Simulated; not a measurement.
A crystal relaxed with r2SCAN in a PAW code has space group R-3m:H (No. 166) and a = 3.535 Å, c = 18.014 Å.

```json
{"atom": "Sn", "site": "3a", "x": "0.0000", "y": "0.0000", "z": "0.0000"}
{"atom": "Xx", "site": "6c", "x": "0.3333", "y": "0.6667", "z": "0.7910"}
{"atom": "Xx", "site": "6c", "x": "0.6667", "y": "0.3333", "z": "0.7088"}
{"atom": "Hf", "site": "3b", "x": "0.6667", "y": "0.3333", "z": "0.8333"}
```

r2SCAN gives an indirect gap of 2.92 eV, from F to Γ; the least direct gap is 3.40 eV at F. The HSE06 gap is indirect, 3.84 eV (F to Γ), below the direct gap of 4.43 eV at F. Meshes: r2SCAN 8×8×8, HSE06 6×6×6. r2SCAN's ε∞ is 5.0 along x and y, 4.8 along z.

Q: Which element is Xx?
A. S
B. Te
C. O
D. Se

A: C. Xx is O: HfSnO4 on the sites of the cubic fluorite structure (relaxed group R-3m). Sn is surrounded by 8 O at 2.18–2.24 Å; O is surrounded by 3 Hf at 2.18 Å and 1 Sn at 2.24 Å; O is surrounded by 3 Sn at 2.18 Å and 1 Hf at 2.24 Å; Hf is surrounded by 8 O at 2.18–2.24 Å.

Note: simulated data, non-magnetic, for a generated structure that need not be the stable one.

Spin-orbit coupling is left out, which matters wherever the heavy atoms make up the band edges.

For a response run the program warns that the ground state's bands aren't all converged, so ε∞ carries an extra error.

Timing: 7 timed runs behind this (inputs of 6 atoms) took 4.8 s to 2.5 min of wall time each (median 38 s), on 2 threads of AMD EPYC 7R13 (Zen 3), plus one NVIDIA H100 GPU for 3 of the runs. Of these: r2SCAN single point, 8.5 s on 2 threads; HSE06 single point, 93 s on one NVIDIA H100 GPU, with 2 threads. This isn't a like-for-like benchmark. The hosts were shared, and the program was a development build.
